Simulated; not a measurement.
Theory: DFT PBE, scalar-relativistic, plane waves, PAW, and for the lanthanide a 4f-in-core norm-conserving potential. All cells share a 630 eV cutoff and Γ-centred k meshes spaced at most about 0.3 Å⁻¹ (about 0.25 or finer for metals, 2π included). No spin polarisation.

All energies are static (0 K, no zero-point motion).

Two forms of LiDy4Ru were relaxed alike.

A. Space group I4/mmm (No. 139), tetragonal, a = 4.788 Å, c = 14.099 Å. Li has 8 Dy at 2.94 Å and 4 Ru at 3.39 Å; Dy is surrounded by 2 Li at 2.94 Å, 2 Ru at 2.94 Å, 5 Dy at 3.39–3.41 Å and 1 Dy at 3.64 Å; Ru has 8 Dy at 2.94 Å and 4 Li at 3.39 Å.

B. Space group R-3m (No. 166), trigonal, a = 5.090 Å, c = 21.940 Å. Li is surrounded by 6 Dy at 3.10 Å; Dy on its first site is surrounded by 3 Ru at 3.04 Å, 6 Dy at 3.33–3.49 Å and 1 Dy at 3.88 Å; around Dy on its second site lie 1 Ru at 2.66 Å, 3 Li at 3.10 Å, 6 Dy at 3.49–3.55 Å and 1 Dy at 3.88 Å; Ru has 2 Dy at 2.66 Å and 6 Dy at 3.04 Å.

Question: Which would you expect to be lower, and how large is the difference?

Answer: B is lower, by 25 meV/atom. A has space group I4/mmm (No. 139), 26.9 Å³/atom and no gap on its mesh; B has space group R-3m (No. 166), 27.4 Å³/atom and no gap. Counting all near atoms (those within 1.25 times the shortest distance at each site; a plus sign parts nearer from farther groups; a slash parts the counts of unlike sites), A has Li 8+4, Dy 4+6, Ru 8+4 and B has Li 6, Dy 1+3/9, Ru 2+6. Both come from invented guesses. The lowest form computed isn't among them: it has space group C2/m (No. 12), 26.4 Å³/atom and lies 83 meV/atom below the best shown.

The k mesh leaves some 4 meV/atom of noise in the energy of each metallic cell. Cells relaxed within their symmetry can be saddle points. Some structure types and database cells were kept out of the candidates from the start, so a known form may be missing.

The lanthanide is trivalent by construction, without f bands, f moments or other valences.
